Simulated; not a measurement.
Molecular dynamics on a 1×1×1 supercell (4 atoms) of LiTlS₂ (ordering on zincblende), relaxed with r2SCAN. Forces come from PBE in a PAW code: Langevin thermostat and barostat (NPT), 2200 K, steps of 1 fs. Computed, non-magnetic; the trajectory is short and the cell small, so nothing here is a converged average. The structure comes from a prototype and may be hypothetical.

```yaml
crystal:
  lattice:
    - [2.0307680669, 1.1724644901, 6.686548527]
    - [-2.0307680669, 1.1724644901, 6.686548527]
    - [0.0, -2.3449289802, 6.686548527]
  atoms:
    - { symbol: Li, position: [1.0094139864, 0.0094139864, 0.0094139864] }
    - { symbol: Tl, position: [0.4893731907, 0.4893731907, 0.4893731907] }
    - { symbol: S, position: [0.3690577386, 0.3690577386, 0.3690577386] }
    - { symbol: S, position: [0.8821550844, 0.8821550844, 0.8821550844] }
kpoints:
  mp_grid: { grid: [4, 4, 4] }
hamiltonian:
  xc: pbe
scf:
  occupations: { method: fermi_dirac, width: 0.19 }
md:
  ensemble: npt_langevin
  temperature: 2200
  timestep: 1.0
  n_steps: 20
  initial_velocities: maxwell_boltzmann
  seed: 1103
```

Command: `dft run input.yaml --threads 4 --pin off --max-ram 3686MiB --backend cpu --events-out ev --progress --plain --runs-dir out`.

**Question.** It ran on 4 threads of AMD EPYC (Zen 3), with other jobs on the host, load about 0.9 per core. About how long did it take, and what peak of host memory did it reach?

**Answer.** About 82 s, with a peak of 0.46 GiB.

**Question.** How do temperature and energy develop?

**Answer.** The temperature starts at 1650 K, is lowest at step 19 (921 K, 19 fs) and ends at 1014 K. The thermostat hasn't had time to restore it. The atoms start on their lattice sites with kinetic energy alone, so much of it first passes into potential energy. The first value is 3/4 of the setting, since velocities are drawn without the motion of the centre of mass and T is counted over all atoms.
```csv
step,t (fs),T (K),free energy F from step 0 (meV/atom),kinetic energy (meV/atom),pressure (GPa),volume (Å³/atom),largest force (eV/Å)
0,0,1650,0.0,213.3,2.50,23.88,0.26
1,1,1718,1.3,222.0,2.74,23.88,0.40
2,2,1687,3.3,218.1,2.94,23.87,0.55
3,3,1597,6.0,206.4,3.10,23.86,0.70
4,4,1602,9.3,207.0,3.33,23.86,0.85
5,5,1622,13.2,209.6,3.57,23.85,1.01
6,6,1958,17.9,253.1,4.01,23.85,1.18
7,7,1796,23.5,232.2,4.19,23.84,1.36
8,8,1790,29.5,231.4,4.46,23.83,1.53
9,9,1462,35.7,189.0,4.53,23.82,1.68
10,10,1474,42.0,190.5,4.77,23.83,1.83
11,11,1350,48.1,174.4,4.90,23.84,1.97
12,12,1345,54.3,173.8,5.09,23.85,2.10
13,13,1164,60.7,150.5,5.18,23.86,2.23
14,14,1003,66.3,129.7,5.25,23.86,2.34
15,15,1011,71.0,130.7,5.37,23.87,2.40
16,16,988,75.5,127.8,5.45,23.90,2.47
17,17,1001,80.0,129.4,5.53,23.92,2.53
18,18,1068,83.9,138.0,5.60,23.96,2.57
19,19,921,87.0,119.0,5.53,23.99,2.60
20,20,1014,88.8,131.1,5.56,24.01,2.60
```

Positions (Å) and forces (eV/Å) at step 20:
```
cell (Å): 2.035 1.175 6.699; -2.035 1.175 6.699; 0.000 -2.349 6.699
Li   1.792   1.544   6.872     0.381  -0.235  -0.090
Tl  -0.004  -0.031   9.816     0.548  -0.080   1.732
S   -0.021   0.241   7.570    -0.271   0.424  -2.548
S    0.125   0.018  17.635    -0.658  -0.109   0.906
```
